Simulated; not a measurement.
Level of theory: DFT PBE, scalar-relativistic, plane waves, PAW. Settings: cutoff 420 eV, Γ-centred meshes spaced at most about 0.3 Å⁻¹, and about 0.25 Å⁻¹ or finer for metals (2π included), Gaussian smearing. No spin polarisation.

Temperature and zero-point effects are left out.

Two relaxed structures of Al5C:

1.

```
Al C
1.0
     4.56058    0.00000    0.00000
    -2.28029    3.94958    0.00000
     0.00000    0.00000    5.25441
Al C
5 1
Direct
  0.33333 0.66667 0.24515
  0.33333 0.66667 0.75485
  0.66667 0.33333 0.75485
  0.66667 0.33333 0.24515
  0.00000 0.00000 0.50000
  0.00000 0.00000 0.00000
```

2.

```
Al C
1.0
     0.00000    3.65952    3.65952
     3.65952    0.00000    3.65952
     3.65952    3.65952    0.00000
Al C
5 1
Direct
  0.25000 0.25000 0.25000
  0.62491 0.62491 0.62491
  0.12527 0.62491 0.62491
  0.62491 0.62491 0.12527
  0.62491 0.12527 0.62491
  0.00000 0.00000 0.00000
```

Question: Which would you expect to be lower, and how large is the difference?

Answer: Cell 1 is lower, by 152 meV/atom. Cell 1 has space group P6/mmm (No. 191), 15.8 Å³/atom and no gap on its mesh; cell 2 has space group F-43m (No. 216), 16.3 Å³/atom and no gap. Counting Al atoms around C (those within 1.25 times the shortest such distance or 1.15 times the sum of covalent radii; a plus sign parts nearer from farther groups; the shortest distance is added where it is long for a bond), cell 1 has C 2+12 from 2.6 Å and cell 2 has C 16 from 3.0 Å. The denser one is the lower, and pressure would at first widen the difference. Even the lower one lies +0.92 eV/atom against the reference forms of the elements (uncorrected), so neither is stable at this level. In cell 1, Al on a site of symmetry 3m is surrounded by 5 Al at 2.58–2.68 Å, 3 C at 2.93 Å and 3 Al at 2.95 Å; Al on a site of symmetry 6/mmm has 2 C at 2.63 Å and 12 Al at 2.95 Å; around C lie 2 Al at 2.63 Å and 12 Al at 2.93 Å. In cell 2, around Al on a site of symmetry -43m lie 12 Al at 3.03 Å and 4 C at 3.17 Å; around Al on a site of symmetry 3m lie 6 Al at 2.59 Å, 3 Al at 3.03 Å and 3 C at 3.03 Å; C is surrounded by 16 Al at 3.03–3.17 Å (long contacts). Both come from invented guesses.

Cells relaxed within their symmetry can be saddle points.
